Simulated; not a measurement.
# zincblende-structured PtSb

The computed numbers are results of r²SCAN, scalar-relativistic (no spin polarisation) in a plane-wave PAW code at 500 eV, 10×10×10 k-mesh, Gaussian smearing of 0.05 eV. The datasets are the program's generated set soft_2.

```cif
data_structure
_symmetry_space_group_name_H-M 'F-43m'
_symmetry_Int_Tables_number 216
_cell_length_a 5.9490
_cell_length_b 5.9490
_cell_length_c 5.9490
_cell_angle_alpha 90.000
_cell_angle_beta 90.000
_cell_angle_gamma 90.000
_cell_volume 210.53
loop_
_atom_site_label
_atom_site_type_symbol
_atom_site_symmetry_multiplicity
_atom_site_Wyckoff_symbol
_atom_site_fract_x
_atom_site_fract_y
_atom_site_fract_z
_atom_site_occupancy
Pt1 Pt 4 a 0.00000 0.00000 0.00000 1
Sb1 Sb 4 d 0.25000 0.25000 0.75000 1
```

This is a trial structure; measured cells of the compound in the Crystallography Open Database are in space group P63/mmc.

The cell above was scaled in volume, its shape and atoms being fixed by the lattice's symmetry. Energies are counted from the cell above.

```json
{"V (Å³/atom)": "25.26", "ΔE (meV/atom)": "14.3", "P (GPa)": "4.6"}
{"V (Å³/atom)": "25.79", "ΔE (meV/atom)": "3.4", "P (GPa)": "2.1"}
{"V (Å³/atom)": "26.32", "ΔE (meV/atom)": "0.0", "P (GPa)": "0.0"}
{"V (Å³/atom)": "26.84", "ΔE (meV/atom)": "3.2", "P (GPa)": "-1.9"}
{"V (Å³/atom)": "27.37", "ΔE (meV/atom)": "12.0", "P (GPa)": "-3.5"}
{"V (Å³/atom)": "28.16", "ΔE (meV/atom)": "34.6", "P (GPa)": "-5.6"}
```

(1) What do the points give for the equilibrium volume, the bulk modulus and its pressure derivative (third-order Birch–Murnaghan)?

Answer:

(1) V0 = 26.31 Å³/atom, B0 = 100 GPa, B0′ = 5.7.

B0·V0 = 99.6 GPa × 26.31 Å³ = 16.35 eV/atom sets the scale: near the minimum ΔE ≈ ½ B0 V0 x², with x = V/V0 − 1, and a pressure of 1.0 GPa squeezes the volume by about 1 %. At the ends of the curve: x = −4.0 % predicts 13.0 meV/atom and the run gives 14.3; x = +7.0 % predicts 40.2 meV/atom and the run gives 34.6. Compression costs more and expansion less than the parabola says, since the crystal stiffens as it shrinks; B0′ measures that.

For elements this heavy, spin–orbit coupling would shift levels and gaps; it isn't included here. The cell is a metal with an odd number of electrons, and spin polarisation wasn't tried.

Run times: 6 of the runs behind this (r2SCAN single point; inputs of 2 atoms) took 4.4 to 31 s of wall time each (median 5.1 s), on 2 threads of Arm Neoverse V2. Launch command: `dft run input.yaml --threads 2 --pin off --max-ram 2662MiB --backend cpu --events-out ev --progress --plain --runs-dir out`. The hosts were shared, and the program was a development build.
